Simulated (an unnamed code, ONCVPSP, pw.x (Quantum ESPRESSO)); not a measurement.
## Equation-of-state test of one ONCV potential (gallium)

gallium (Ga), optimised norm-conserving Vanderbilt (ONCV), made with ONCVPSP 4.0.1.1 (patched build) (PBE, scalar-relativistic). Core [Ar] 3d10, reference 4s2 4p1. Waves: 4s: rc 1.70 bohr, ncon 3, nbas 7, qcut 3.6 1/bohr, 2 projectors, debl 0.4 Ha; 4p: rc 2.60 bohr, ncon 3, nbas 6, qcut 3.6 1/bohr, 2 projectors, debl 1.5 Ha; d scattering state at 0.28 Ha: rc 2.65 bohr, ncon 4, nbas 8, qcut 3.1 1/bohr, 2 projectors, debl 1 Ha. Local part: polynomial inside 1.25 bohr (lpopt 4, dvloc0 3 Ha). Core correction: Teter function, fcfact 3, rcfact 1.6.

Crystal test: diamond Ga in pw.x 7.5, no spin, 8³ k-points, Fermi–Dirac smearing 0.01 Ry, cutoffs 95/380 Ry. The reference is all-electron LAPW (unnamed code) with the same functional, mesh and smearing; V0 and B0 come from Birch–Murnaghan fits to the pressures at five volumes. Errors are pseudo minus all-electron; Δ is the rms difference of the E(V) curves that follow from these fits, minima aligned, over ±6 % about the mean V0. Mesh and smearing are coarse, so the numbers serve the comparison and aren't converged zero-temperature values; the lattice is a test structure that the element need not adopt.

```csv
V (Å³/atom),P all-electron (GPa),P pseudo (GPa)
24.145,2.17,2.85
24.781,1.03,1.68
25.416,0.05,0.67
26.051,-0.80,-0.22
26.687,-1.53,-0.99
```

All-electron: a0 = 5.883 Å (V0 = 25.45 Å³/atom), B0 = 36.2 GPa.

Pseudopotential: mean pressure error (GPa): +0.61; a0 (Å): 5.916; a0 error (%): +0.57; B0 error (%): -3.8; Δ (meV/atom): 3.4. The largest radius (2.65 bohr) exceeds half the bond length (2.41 bohr), so the spheres overlap, which is one possible source of error among others. This is a poor potential for the solid.

Task: At the middle volume, how do free energy and pressure move when the wave cutoff is lowered (ecutrho kept at four times it)?

Result:

```json
{"cutoff (Ry)": "43", "shift of F (meV/atom)": "+17.2", "shift of P (GPa)": "+0.03"}
{"cutoff (Ry)": "57", "shift of F (meV/atom)": "+8.8", "shift of P (GPa)": "-0.01"}
{"cutoff (Ry)": "76", "shift of F (meV/atom)": "+5.7", "shift of P (GPa)": "-0.04"}
```

Input at the middle volume:

```
&control
  calculation='scf', prefix='x', pseudo_dir='./', outdir='./tmp', tstress=.true., disk_io='low'
/
&system
  ibrav=0, nat=2, ntyp=1, ecutwfc=95, ecutrho=380, nbnd=10,
  occupations='smearing', smearing='fd', degauss=0.01
/
&electrons
  conv_thr=1e-09, mixing_beta=0.4, electron_maxstep=70
/
ATOMIC_SPECIES
Ga 1.0 Ga.UPF
CELL_PARAMETERS angstrom
  0.00000000 2.94014715 2.94014715
  2.94014715 0.00000000 2.94014715
  2.94014715 2.94014715 0.00000000
ATOMIC_POSITIONS crystal
Ga 0.0000 0.0000 0.0000
Ga 0.2500 0.2500 0.2500
K_POINTS automatic
8 8 8 0 0 0
```

```bash
pw.x < Ga.scf.in > Ga.scf.out
```

Lines of the output:

```
Message from routine setup:
     using ibrav=0 with symmetry is DISCOURAGED, use correct ibrav instead
     lattice parameter (alat)  =       7.8575  a.u.
     unit-cell volume          =     343.0313 (a.u.)^3
     number of electrons       =         6.00
     number of Kohn-Sham states=           10
     kinetic-energy cutoff     =      95.0000  Ry
     charge density cutoff     =     380.0000  Ry
     scf convergence threshold =      1.0E-09
     Exchange-correlation= PBE
     number of k points=    29  Fermi-Dirac smearing, width (Ry)=  0.0100
     iteration #  1     ecut=    95.00 Ry     beta= 0.40
     total energy              =     -11.08554250 Ry
     estimated scf accuracy    <       0.00510267 Ry
     iteration #  2     ecut=    95.00 Ry     beta= 0.40
     total energy              =     -11.08548645 Ry
     estimated scf accuracy    <       0.00185246 Ry
     iteration #  3     ecut=    95.00 Ry     beta= 0.40
     total energy              =     -11.08551090 Ry
     estimated scf accuracy    <       0.00000114 Ry
     iteration #  4     ecut=    95.00 Ry     beta= 0.40
     total energy              =     -11.08551331 Ry
     estimated scf accuracy    <       0.00000041 Ry
     iteration #  5     ecut=    95.00 Ry     beta= 0.40
     total energy              =     -11.08551342 Ry
     estimated scf accuracy    <       0.00000001 Ry
     iteration #  6     ecut=    95.00 Ry     beta= 0.40
     the Fermi energy is     2.8880 ev
!    total energy              =     -11.08551342 Ry
     estimated scf accuracy    <          6.5E-10 Ry
     smearing contrib. (-TS)   =      -0.00594275 Ry
     The total energy is F=E-TS. E is the sum of the following terms:
     one-electron contribution =       3.10688258 Ry
     hartree contribution      =       0.47536157 Ry
     xc contribution           =      -5.93601452 Ry
     ewald contribution        =      -8.72580030 Ry
     convergence has been achieved in   6 iterations
          total   stress  (Ry/bohr**3)                   (kbar)     P=        6.65
```

The run at the middle volume (29 k-points, 6 iterations) took about 22 s on one core of a shared host (Neoverse-V2, 192 threads, 1485 GiB, load 43).
